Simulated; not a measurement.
## A trial form of BP

All numbers below come from DFT PBE, scalar-relativistic, plane waves, PAW. Cutoff 420 eV, Gaussian smearing, Γ-centred meshes. Cell and atoms relax first on a coarse mesh and then on a finer one. In between, the cell is made exact in the group found at 0.06 Å. In metals the finer mesh still leaves noise of several meV/atom or more. The steps can't lower the symmetry of their start. No spin polarisation.

A trial structure of BP was built thus: 3-connected net, two elements alternating (P6_122, No. 178). Its size is a rough estimate.

```
B P
1.0
     5.26405    0.00000    0.00000
    -2.63202    4.55880    0.00000
     0.00000    0.00000    8.93339
B P
6 6
Cartesian
  3.1584 1.8235 0.7444
  2.1056 1.8235 3.7222
  0.0000 3.6470 2.2333
  2.6320 0.9118 6.7000
  -0.5264 2.7353 5.2111
  0.5264 2.7353 8.1889
  2.6320 0.9118 2.2333
  -0.5264 2.7353 0.7444
  0.5264 2.7353 3.7222
  3.1584 1.8235 5.2111
  2.1056 1.8235 8.1889
  0.0000 3.6470 6.7000
```

The zero of energy is the elements' standard structures at the same level; no fitted shifts are applied. The references include black phosphorus.

Question: Describe the relaxed structure.

Answer: The symmetry stays P6_122 (No. 178). The volume per atom grows by 0.7 %, from 17.9 to 18.0 Å³. The shortest distance goes from 1.82 Å (B–P) to 1.83 Å (B–P). The ratio c/a of the conventional cell changes by a factor of 1.13. The energy falls by about 0.13 eV/atom (the start's value is from the coarse mesh). Conventional cell: a = 5.059 Å, c = 9.744 Å. B is surrounded by 3 P at 1.83–1.89 Å; P is surrounded by 3 B at 1.83–1.89 Å.

```
B P
1.0
     5.05864    0.00000    0.00000
    -2.52932    4.38091    0.00000
     0.00000    0.00000    9.74370
B P
6 6
Direct
  0.84452 0.42226 0.08333
  0.57774 0.42226 0.41667
  0.42226 0.84452 0.25000
  0.57774 0.15548 0.75000
  0.15548 0.57774 0.58333
  0.42226 0.57774 0.91667
  0.63147 0.26294 0.25000
  0.26294 0.63147 0.08333
  0.36853 0.63147 0.41667
  0.73706 0.36853 0.58333
  0.63147 0.36853 0.91667
  0.36853 0.73706 0.75000
```

Question: Give its energy and gap.

Answer: The energy over the elements is +0.33 eV/atom and the gap on the 12×12×4 mesh of the 12-atom cell is 0 eV (the bands overlap slightly).

The separate elements lie lower, so it is unstable against them.

The last run used Gaussian smearing of 0.10 eV. The zero gap may come from the functional, which often closes small gaps, or the cell may be a true semimetal. The reference form of P is held partly by dispersion forces, which this level lacks. A structure relaxed within its symmetry needn't be a true minimum. Another cell of BP relaxed alike, in P3_121, lies 0.57 eV/atom lower, so this cell isn't the stable form at this level.

Wall time of the runs with 12 atoms in the input, where recorded: PBE single point, 14 s; PBE cell relaxation (4 runs), 97 s to 5.2 min each. They ran on one thread of Arm Neoverse N1. Launch command: `dft run input.yaml --threads 1 --pin off --max-ram 2560MiB --backend cpu --events-out ev --progress --plain --runs-dir out`. This isn't a like-for-like benchmark. The hosts were shared with other jobs. The program was a development build.
